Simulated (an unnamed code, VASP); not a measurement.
# Co (0001): VASP beside the unnamed code

Wanted: the spread between two codes on one cell, functional and k mesh. The cell is taken from a series of runs on this material, whose earlier steps may have relaxed, scaled, displaced or heated it; both programs get it as it stands.

Calculated with the unnamed code; plane waves, with VASP 6.6.1 beside it; PBE.

### Step 1. The starting structure

The cell holds 7 atoms: 7 Co. Its edges and angles: a = 2.510 Å, b = 2.510 Å, c = 28.214 Å, α = 90.0°, β = 90.0°, γ = 60.0°. Vacuum lies along c.

### Step 2. The unnamed code: single point, PBE

The unnamed code runs on its default PAW (the set named soft_2) files.

With cell and atoms fixed, the geometry can't cause a difference; cores, projectors, grids and the points listed under the comparison can.

input.yaml

```yaml
crystal:
  lattice:
    - [2.51, 0.0, 0.0]
    - [1.255, 2.1737237635, 0.0]
    - [0.0, 0.0, 28.21366]
  atoms:
    - { symbol: Co, position: [0.0, 0.0, 0.2835505922], spin: 1.7 }
    - { symbol: Co, position: [0.6666666667, 0.6666666667, 0.3557003948], spin: 1.7 }
    - { symbol: Co, position: [0.0, 0.0, 0.4278501974], spin: 1.7 }
    - { symbol: Co, position: [0.6666666667, 0.6666666667, 0.4989703246], spin: 1.7 }
    - { symbol: Co, position: [0.0, 0.0, 0.5699465704], spin: 1.7 }
    - { symbol: Co, position: [0.6666666667, 0.6666666667, 0.6420494756], spin: 1.7 }
    - { symbol: Co, position: [0.0, 0.0, 0.7111876106], spin: 1.7 }
magnetization:
  spin_polarized: true
kpoints:
  mp_grid: { grid: [14, 14, 1] }
hamiltonian:
  xc: pbe
scf:
  occupations: { method: fermi_dirac, width: 0.1 }
efield:
  axis: 3
  dipole_correction: true
  ramp_width: 0.05
output:
  forces: true
  write_potential: true
  write_density: true
  volumetric_format: npy
  elf: true
```

Command:

```console
> dft run input.yaml --threads 4 --pin off --max-ram 8192MiB --backend cpu --events-out ev --progress --plain --runs-dir out
```

Numbers of over 12 decimals in the logs are rounded to 6 here.

The log of the run:

```text
Engine: dft, x86_64-unknown-linux-gnu
Pseudopotentials: kind: paw
Pseudopotential: Co, paw, valence charge 17, recommended cutoff 420 eV (normal), Co.paw
Functional definition: PBE
  parameter kappa = 0.804
  parameter beta = 0.066725
  exchange = pbe_x(kappa = kappa, mu = beta*pi^2/3)
  correlation = pbe_c(beta = beta)
Crystal: 7 atoms, lattice volume = 153.935 Å³
Basis set: ecut = 420 eV, 3017 PW (Γ), exchange–correlation on 36×36×384 points (8 copies of the dense FFT grid, shifted against one another)
Bands: 79, of which v1, the nominal top of the filled ones, is band 60 counted from 1 (59 counted from 0)
Symmetry: 6 space group operations
k-points: 24 of 196 (time reversal used)
Non-local potential: Co, projectors of the file, l = 0: 3, l = 1: 2, l = 2: 3, l = 3: 1
PAW form: soft (Blöchl's): semilocal exchange-correlation on the pseudo side does not see the compensation charge
PAW one-centre angular grid: Co, 590 points (default); XC on 64 Gauss nodes
Initial density: superposition of atomic densities (neutral atoms: chi_scale 0, normalization atom)
Starting moments: Σ|m| = 11.9 μB on 7 of 7 sites
Initial wavefunctions: pseudopotential atomic-orbital guess
Functional: x = pbe(κ = 0.804, μ = 0.219515), c = pbe(β = 0.066725)
SCF iter   1: F=—  HF=-35878.906600 eV  |F-HF|=—  |Δ(HF+E_count)|=         —  Δρ=7.32e-2 (↑1.72e-2 ↓7.32e-2)  dr2=1.27e1  dr2_m=2.05e0  M=12.334 μB ∫|m|=12.761 μB  β_m=1.00  ethr=3.10e-3  p=-0.000 e·Å  D=-4.49e-6 V/Å  ΔV_dip=0.00 eV  dr2_dipole=3.58e-2  V_vac-E_F(+/−)=7.57/7.57 eV  ⟨swp⟩=9.0  Hψ=17409  notcnv=0  defer=85
Mixer restart at iter 1: flushing history
efield: sawtooth ramp at fractional position 0.9724 (placed from the atoms, in the widest stretch of the axis that holds none; the zero of the levels goes with the place), width 0.0500; the density the first Hamiltonian is built on has a dipole p = -0.000 e·Å; the dipole correction subtracts the counter field D = -4.49e-6 V/Å, which shifts the + side's vacuum level by +0.00 eV against the − side's; the planar-averaged density in the ramp window peaks in size at 1.2e-5 e/Å³
preconditioner: auto → LDOS  [metal: Δε(μ)=0.014 eV  Ē_g=7.526 eV  σ=0.100 eV  W_gap=0.03  n_scr=22 (ndim 8)  ℏωp=23.8 eV  f_vac=0.457  D(μ)=7.03/eV (n_scr^D=24)]
spin=Collinear: LDOS preconditioning applied to the charge; magnetization (m = ρ↑ − ρ↓) channel mixes plain (no charge-response kernel on spin).
SCF iter   2: F=—  HF=-35877.110219 eV  |F-HF|=—  |Δ(HF+E_count)|=    1.80e0  Δρ=1.87e-2 (↑1.87e-2 ↓9.26e-3)  dr2=6.54e-1  dr2_m=2.18e-1  M=12.359 μB ∫|m|=13.303 μB  β_m=0.33  ethr=3.10e-3  p=0.001 e·Å  D=1.72e-3 V/Å  ΔV_dip=-0.05 eV  dr2_dipole=7.32e-3  V_vac-E_F(+/−)=6.45/6.50 eV  ⟨swp⟩=2.7  Hψ=6690  notcnv=0  defer=185
density mixer auto → msr1: a metal under ldos (density of states about μ 2.94 of a free-electron gas's, 22 screened modes)
SCF iter   3: F=—  HF=-35879.304277 eV  |F-HF|=—  |Δ(HF+E_count)|=    2.19e0  Δρ=7.83e-3 (↑7.83e-3 ↓7.17e-3)  dr2=1.30e-1  dr2_m=6.26e-2  M=12.212 μB ∫|m|=13.238 μB  β_m=0.48  ethr=5.49e-4  p=0.002 e·Å  D=1.99e-3 V/Å  ΔV_dip=-0.06 eV  dr2_dipole=1.95e-3  V_vac-E_F(+/−)=5.93/5.98 eV  ⟨swp⟩=2.6  Hψ=6298  notcnv=0  defer=193
SCF iter   4: F=—  HF=-35881.208248 eV  |F-HF|=—  |Δ(HF+E_count)|=    1.90e0  Δρ=8.26e-3 (↑5.73e-3 ↓8.26e-3)  dr2=1.85e-1  dr2_m=2.94e-2  M=11.943 μB ∫|m|=13.062 μB  β_m=0.51  ethr=1.09e-4  p=0.001 e·Å  D=1.62e-3 V/Å  ΔV_dip=-0.05 eV  dr2_dipole=3.73e-5  V_vac-E_F(+/−)=5.32/5.36 eV  ⟨swp⟩=3.0  Hψ=8034  notcnv=0  defer=192
SCF iter   5: F=—  HF=-35881.547632 eV  |F-HF|=—  |Δ(HF+E_count)|=   3.39e-1  Δρ=3.46e-3 (↑2.52e-3 ↓3.46e-3)  dr2=3.89e-2  dr2_m=2.31e-3  M=11.810 μB ∫|m|=12.918 μB  β_m=0.64  ethr=1.09e-4  p=0.001 e·Å  D=1.30e-3 V/Å  ΔV_dip=-0.04 eV  dr2_dipole=4.78e-6  V_vac-E_F(+/−)=5.20/5.24 eV  ⟨swp⟩=2.0  Hψ=6755  notcnv=0  defer=201
SCF iter   6: F=—  HF=-35881.640862 eV  |F-HF|=—  |Δ(HF+E_count)|=   9.32e-2  Δρ=1.80e-3 (↑1.66e-3 ↓1.80e-3)  dr2=1.03e-2  dr2_m=1.19e-3  M=11.734 μB ∫|m|=12.869 μB  β_m=0.82  ethr=3.27e-5  p=0.001 e·Å  D=1.43e-3 V/Å  ΔV_dip=-0.04 eV  dr2_dipole=8.01e-6  V_vac-E_F(+/−)=5.10/5.14 eV  ⟨swp⟩=2.4  Hψ=7469  notcnv=0  defer=204
SCF iter   7: F=—  HF=-35881.671233 eV  |F-HF|=—  |Δ(HF+E_count)|=   3.04e-2  Δρ=1.26e-3 (↑1.01e-3 ↓1.26e-3)  dr2=6.14e-3  dr2_m=2.04e-4  M=11.647 μB ∫|m|=12.820 μB  β_m=0.66  ethr=8.65e-6  p=0.001 e·Å  D=1.73e-3 V/Å  ΔV_dip=-0.05 eV  dr2_dipole=1.55e-8  V_vac-E_F(+/−)=4.98/5.03 eV  ⟨swp⟩=2.3  Hψ=7209  notcnv=0  defer=222
SCF iter   8: F=—  HF=-35881.669997 eV  |F-HF|=—  |Δ(HF+E_count)|=   1.24e-3  Δρ=2.24e-4 (↑2.24e-4 ↓1.68e-4)  dr2=2.27e-4  dr2_m=9.41e-6  M=11.633 μB ∫|m|=12.814 μB  β_m=0.66  ethr=5.16e-6  p=0.002 e·Å  D=1.82e-3 V/Å  ΔV_dip=-0.05 eV  dr2_dipole=3.34e-8  V_vac-E_F(+/−)=4.93/4.99 eV  ⟨swp⟩=2.9  Hψ=7923  notcnv=0  defer=224
[...]
SCF iter  12: F=—  HF=-35881.670265 eV  |F-HF|=—  |Δ(HF+E_count)|=   1.64e-8  Δρ=1.25e-5 (↑4.92e-6 ↓1.25e-5)  dr2=2.21e-7  dr2_m=7.88e-8  M=11.637 μB ∫|m|=12.820 μB  β_m=0.70  ethr=9.80e-10  p=0.002 e·Å  D=1.96e-3 V/Å  ΔV_dip=-0.06 eV  dr2_dipole=5.43e-10  V_vac-E_F(+/−)=4.92/4.98 eV  ⟨swp⟩=2.9  Hψ=6932  notcnv=0  defer=224
SCF iter  13: F=—  HF=-35881.670265 eV  |F-HF|=—  |Δ(HF+E_count)|=   2.12e-7  Δρ=5.35e-6 (↑5.35e-6 ↓3.11e-6)  dr2=3.22e-8  dr2_m=1.51e-8  M=11.637 μB ∫|m|=12.820 μB  β_m=0.73  ethr=1.86e-10  p=0.002 e·Å  D=1.96e-3 V/Å  ΔV_dip=-0.06 eV  dr2_dipole=8.27e-10  V_vac-E_F(+/−)=4.92/4.98 eV  ⟨swp⟩=2.5  Hψ=6675  notcnv=0  defer=224
SCF iter  14: F=—  HF=-35881.670266 eV  |F-HF|=—  |Δ(HF+E_count)|=   2.93e-8  Δρ=7.99e-6 (↑3.25e-6 ↓7.99e-6)  dr2=1.68e-7  dr2_m=1.11e-8  M=11.637 μB ∫|m|=12.820 μB  β_m=0.58  ethr=2.70e-11  p=0.002 e·Å  D=1.96e-3 V/Å  ΔV_dip=-0.06 eV  dr2_dipole=3.98e-9  V_vac-E_F(+/−)=4.92/4.98 eV  ⟨swp⟩=3.1  Hψ=8017  notcnv=0  defer=224
SCF iter  15: F=-35881.670265 eV  HF=-35881.670265 eV  |F-HF|=5.76e-9  |Δ(HF+E_count)|=   8.26e-9  Δρ=2.34e-6 (↑8.06e-7 ↓2.34e-6)  dr2=9.11e-9  dr2_m=1.57e-9  M=11.637 μB ∫|m|=12.820 μB  ethr=2.70e-11  p=0.002 e·Å  D=1.97e-3 V/Å  ΔV_dip=-0.06 eV  dr2_dipole=3.44e-10  V_vac-E_F(+/−)=4.92/4.98 eV  ⟨swp⟩=17.2  Hψ=31437  notcnv=0
SCF 1 converged in 15 iterations: F = -35881.670265 eV  dr2 = 9.11e-9
  greatest PAW one-centre occupation: 1.001 electrons in one spin orbital (limit 2), on the Co atom at site 0 (counted from 0), in its partial waves of l = 1
WARN: The output density's exchange-correlation potential varies sharply where the density is thin. Do not read a vacuum level from v_tot or v_xc, or from such a field of the output density. On a cell that repeats whose density bears no net charge and no dipole along the vacuum's axis use v_es (v_loc + v_h of the components); under efield.dipole_correction with no amplitude use v_es + v_field, which holds any externa [...]
SCF converged after 15 iterations
Magnetization: 11.6371 μB (65.3185 up, 53.6815 down)
Absolute magnetization: 12.8237 μB (∫|ρ↑−ρ↓|, with the PAW one-centre terms)
Spin contamination: 0.2348 ħ² per cell (⟨S²⟩ above its minimum at these occupations)
Per-site moments (μB) at R_I (Å): [(1.809606, 1.030734), (1.746784, 1.030734), (1.696139, 1.020995), (1.693266, 1.019638), (1.693515, 1.019638), (1.729146, 1.002386), (1.784540, 1.002386)]
Free energy (F): -35881.670265 eV
Harris-Foulkes:  -35881.670265 eV  (|F-HF|=5.76e-9)
Internal energy: -35881.432946 eV  (E = F + TS)
E sigma→0 (E₀):  -35881.551606 eV
Entropy (-TS):   -0.237319 eV (-33.903 meV/atom)
Fermi energy:    6.806469 eV
Dipole field:    D = 0.001939 V/Å  (p = 0.001649 e·Å, saw-weighted, corrected)
Work function:   Φ+ = 4.9237 eV   Φ− = 4.9784 eV
Levels:          The Fermi level and band energies are counted from a zero that moves with the ramp; work functions are not
--- Per-component energies (eV) ---
  E_band       = -3116.269973
  E_kinetic    = 3168.701743
  E_local      = -300927.942002  (includes V_loc(G=0)·N_el)
  E_nonlocal   = 3183.849871
  E_hartree    = 148157.163932
  E_xc         = -1108.911519
  E_vxc        = -1430.613058  (∫ρ·V_xc dr)
  E_paw        = -10608.965647  (= ΣΔE_a)
  E_vpaw       = -3424.592364  (= ΣTr[D̂ρ^β])
  E_aug_tail   = 0.000528  (compensation charges beyond the density's cutoff)
  E_efield     = 0.000002  (sawtooth field / dipole correction)
  E_vefield    = -0.007130  (∫n·V_field dr)
  E_ewald      = 122254.670147
  E_smearing   = -0.237319  (= −TS)
  E_closure    = -0.000000  (closes the sum)
  Σ components = -35881.670265   (vs F -35881.670265, Δ=0.00e0)
--- Forces (eV/Å), atoms counted from 1 ---
  atom   1  Co     0.00000000     0.00000000     0.44814128
  atom   2  Co    -0.00000000    -0.00000000    -0.37162637
  atom   3  Co     0.00000000     0.00000000    -0.07676749
  atom   4  Co    -0.00000000    -0.00000000     0.00034506
  atom   5  Co     0.00000000     0.00000000    -0.00033087
  atom   6  Co    -0.00000000    -0.00000000     0.00121418
  atom   7  Co    -0.00000000    -0.00000000    -0.00097310
  max |Σ_I F_I| component: 2.69e-6 eV/Å
--- Band table (eV; the first three rows and the last of 48) ---
  k-point 0 ↑: bands = [... 56 lower, 5.1174, 5.1174, 5.2606, 5.3703, 5.3703, 5.6353, 5.6353, 5.7904, ... 15 higher]
  k-point 1 ↑: bands = [... 56 lower, 4.9713, 5.0808, 5.0950, 5.3420, 5.3534, 5.4544, 5.5739, 5.6259, ... 15 higher]
  k-point 2 ↑: bands = [... 56 lower, 4.8688, 4.8744, 5.0721, 5.1075, 5.3238, 5.3403, 5.6048, 5.6545, ... 15 higher]
  k-point 23 ↓: bands = [... 56 lower, 7.6484, 7.7202, 7.7814, 7.7975, 7.8409, 7.8969, 7.9042, 11.5753, ... 15 higher]
```

The job ended after 22 s (4 threads of Intel Xeon Platinum 8488C (Sapphire Rapids), shared host; peak memory 0.88 GiB).

Reading the cycles: dr2 is the Hartree energy of the density residual (eV), the measure of convergence; HF is the Harris–Foulkes estimate of the energy, which meets the free energy F at convergence.

(Part 1 of 2 ends here.)

[Lines on the potential files, build, host, timing and source positions are cut from VASP's logs without a mark.]

[Logs are printed without paths, hosts, clocks, repeated set-up lines and the standing remarks that a program may print on its own settings, such as how far it seeks lower states.]

[Hosts, paths, dates, database ids (printed as entryN), source tags and the programs' standing remarks are cut or masked in the printed files.]

[VASP runs that did not converge can be left out without a line of their own.]
